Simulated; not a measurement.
**Computed properties of ZrSe₂**

```xyz
3
Lattice="0.0000 3.2984 3.2984 3.2984 0.0000 3.2984 3.2984 3.2984 0.0000" Properties=species:S:1:pos:R:3 pbc="T T T"
Zr    0.0000    0.0000    0.0000
Se    1.6492    1.6492    1.6492
Se    4.9476    4.9476    4.9476
```

Atoms are numbered in the order listed.

The cell was built from the fluorite type and relaxed in the same program, and has space group Fm-3m; it needn't be a known or the stable phase.

Methods: DFT, PBE, all-electron LAPW, scalar-relativistic; DFT, PBE, PAW with the program's default frozen-core files, scalar-relativistic.

For LAPW: a Γ-centred 10×10×10 k mesh, Fermi–Dirac smearing of 0.05 eV, basis error target 1 meV/atom, no spin polarisation. PAW takes a cutoff of 420 eV at this cell. The runs share mesh, smearing and spin set-up. Values come from LAPW unless marked.

```yaml
Band_gap: none at this level of theory (metallic, semimetallic, or a small gap that the functional closes)
Density_of_states_at_the_Fermi_level_0.2_eV_bin: 0.71 states/eV per cell
Löwdin_charges_with_0.12_e_of_the_cell_spilling_out_of_the_atomic_basis_so_their_sizes_and_signs_hang_on_that_basis: Zr1 0.83, Se2 -0.36 e
Bader_charges_from_the_PAW_run: Zr1 +1.90, Se2 -0.95 e
Volume_per_atom: 23.92 Å³
Pressure_at_this_cell: 0.02 GPa
```

Of two timed runs behind this (inputs of 3 atoms), the shorter took 19 s of wall time and the longer 30 s, on one thread (processor not recorded). The program was a development build.
